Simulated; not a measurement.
Theory: DFT PBE, scalar-relativistic, plane waves, PAW. All cells share a 420 eV cutoff and Γ-centred k meshes spaced at most about 0.3 Å⁻¹ (2π included). No spin polarisation in the final relaxations.

Temperature and zero-point effects are left out. All come from trial cells, and lower structures may exist.

**Question.** Order these relaxed structures of HfTi3O8 by energy, lowest first, with the energy over the lowest of them.
A.

```xyz
12
Lattice="3.4481 0.0000 0.0000 0.0000 3.4481 0.0000 0.0000 0.0000 10.5873" Properties=species:S:1:pos:R:3 pbc="T T T"
Hf    1.7240    1.7240    5.2936
Ti    1.7240    1.7240    0.0000
Ti    0.0000    0.0000    7.9821
Ti    0.0000    0.0000    2.6052
O     0.0000    1.7240    0.8377
O     0.0000    1.7240    6.2856
O     1.7240    0.0000    1.7605
O     1.7240    0.0000    7.1245
O     1.7240    0.0000    9.7496
O     1.7240    0.0000    4.3017
O     0.0000    1.7240    8.8268
O     0.0000    1.7240    3.4628
```

B.

```xyz
12
Lattice="2.7380 -2.7386 0.0000 2.7380 2.7386 0.0000 -0.0149 0.0000 9.8957" Properties=species:S:1:pos:R:3 pbc="T T T"
Hf    2.7305   -2.0468    4.9479
Ti    2.7380    0.7568    0.0000
Ti    4.0163   -0.7550    2.3446
Ti    1.4448   -0.7550    7.5512
O     1.3627   -0.6852    9.5171
O     4.0993   -0.6754    4.3558
O     2.7319    0.6913    7.9186
O     2.7370   -2.0395    2.7641
O     4.0984   -0.6852    0.3786
O     1.3618   -0.6754    5.5399
O     2.7291    0.6913    1.9772
O     2.7240   -2.0395    7.1316
```

**Answer.** B (0 meV/atom), A (137 meV/atom). Forms: B Hf and Ti ordered on anatase sites, C2; A Hf and Ti ordered on fluorite sites, P-4m2. Counting O atoms around Hf and Ti (those within 1.25 times the shortest such distance or 1.15 times the sum of covalent radii, 1.27 where that leaves under three; a plus sign parts nearer from farther groups): B has Hf 6, Ti 6; A has Hf 4+4, Ti 4+4.

These runs have no spin–orbit coupling, which can matter for Hf. Cells relaxed within their symmetry can be saddle points. The C2 cell of HfTi3O8 came from shaking the P-4m2 one. Some types were kept out of the candidates beforehand, so the set may lack a known form.

Run times: of two of the runs behind this (PBE cell relaxation; inputs of 12 atoms), the shorter took 40 s of wall time and the longer 4 min, on 4 threads of Intel Xeon at 2.5 GHz (Skylake/Cascade Lake). Launch command: `dft run input.yaml --threads 4 --pin off --max-ram 8192MiB --backend cpu --events-out ev --progress --plain --runs-dir out`. The hosts were shared, and the program was a development build.
